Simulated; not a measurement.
The system is Lu2Se3.

```
Lu Se
1.0
     4.05058    0.00000    0.00000
    -2.02529    3.50791    0.00000
     0.00000    0.00000   10.60520
Lu Se
2 3
Cartesian
  2.0253 1.1693 1.8579
  0.0000 2.3386 8.7473
  2.0253 1.1693 7.3811
  0.0000 2.3386 3.2241
  0.0000 0.0000 0.0000
```

The cell was built by a generator and needn't be a form met in nature.

Program: an electronic-structure code. Alike in all runs: task band structure; potentials or basis built-in PAW; no spin polarisation; cell as given; k mesh 6 × 6 × 3; smearing fermi-dirac 0.05 eV.

Question: Order these runs on this cell by their band gap on the k mesh, lowest first.
A. level r2SCAN; cutoff (eV) 500
B. level revPBE; cutoff (eV) 420
C. level LDA; cutoff (eV) 420

Answer: C (1.80 eV), B (2.00 eV), A (2.35 eV).

Caveats: spin-orbit coupling is left out, which moves the levels of the heavy elements.

A k mesh can miss the band edges.

Time and hardware: 3 timed runs behind this (inputs of 5 atoms) took 32 to 56 s of wall time each, on 2 threads of Arm Neoverse N1. The hosts were shared with other jobs. The program was a development build.
